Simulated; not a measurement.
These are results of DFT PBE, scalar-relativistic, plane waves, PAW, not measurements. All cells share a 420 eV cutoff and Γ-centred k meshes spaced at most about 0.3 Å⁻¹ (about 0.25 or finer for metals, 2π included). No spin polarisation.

All energies are static (0 K, no zero-point motion).

Problem. Which of these relaxed structures of Ca3PbO is the lowest in energy?
A.

```cif
data_structure
_symmetry_space_group_name_H-M 'Pm-3m'
_symmetry_Int_Tables_number 221
_cell_length_a 4.8744
_cell_length_b 4.8744
_cell_length_c 4.8744
_cell_angle_alpha 90.000
_cell_angle_beta 90.000
_cell_angle_gamma 90.000
_cell_volume 115.81
loop_
_atom_site_label
_atom_site_type_symbol
_atom_site_symmetry_multiplicity
_atom_site_Wyckoff_symbol
_atom_site_fract_x
_atom_site_fract_y
_atom_site_fract_z
_atom_site_occupancy
Ca1 Ca 3 c 0.50000 0.00000 0.50000 1
Pb1 Pb 1 a 0.00000 0.00000 0.00000 1
O1 O 1 b 0.50000 0.50000 0.50000 1
```

B.

```cif
data_structure
_symmetry_space_group_name_H-M 'R3m:H'
_symmetry_Int_Tables_number 160
_cell_length_a 8.6256
_cell_length_b 8.6256
_cell_length_c 10.7990
_cell_angle_alpha 90.000
_cell_angle_beta 90.000
_cell_angle_gamma 120.000
_cell_volume 695.81
loop_
_atom_site_label
_atom_site_type_symbol
_atom_site_symmetry_multiplicity
_atom_site_Wyckoff_symbol
_atom_site_fract_x
_atom_site_fract_y
_atom_site_fract_z
_atom_site_occupancy
Ca1 Ca 9 b 0.13346 0.86654 0.25190 1
Pb1 Pb 3 a 0.33333 0.66667 0.16520 1
O1 O 3 a 0.33333 0.66667 0.84792 1
```

Solution. A. The other, B, lies 0.56 eV/atom higher. Forms: A antiperovskite type, Pm-3m; B R3m. Counting Ca or Pb atoms around O (for each partner element, those within 1.25 times its shortest distance or 1.15 times the sum of covalent radii, where it is the nearest in units of that sum or under 1.3): A has O 6; B has O 3. Origin: A, reached from a cell as deposited in COD, among other starts; B, invented.

These runs have no spin–orbit coupling, which can matter for Pb. Cells relaxed within their symmetry can be saddle points. Some types were kept out of the candidates beforehand, so the set may lack a known form.
